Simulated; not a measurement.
Computed with an electronic-structure code, DFT PBE, scalar-relativistic, plane waves, PAW. All cells share a 420 eV cutoff and Γ-centred k meshes spaced at most about 0.3 Å⁻¹ (about 0.25 or finer for metals, 2π included). No spin polarisation.

The zero of energy is the elements' standard structures at the same level; no fitted shifts are applied.

Temperature and zero-point effects are left out. Spin–orbit coupling, which can matter for Hf, is left out.

Other known phases may be missing.

Task: Which compounds of Sr and Hf are stable? The compositions tried were Sr3Hf, Sr2Hf, SrHf, SrHf2, SrHf3.

Result: Not one of these. All lie above the elements, the nearest, Sr2Hf, by 0.572 eV/atom.
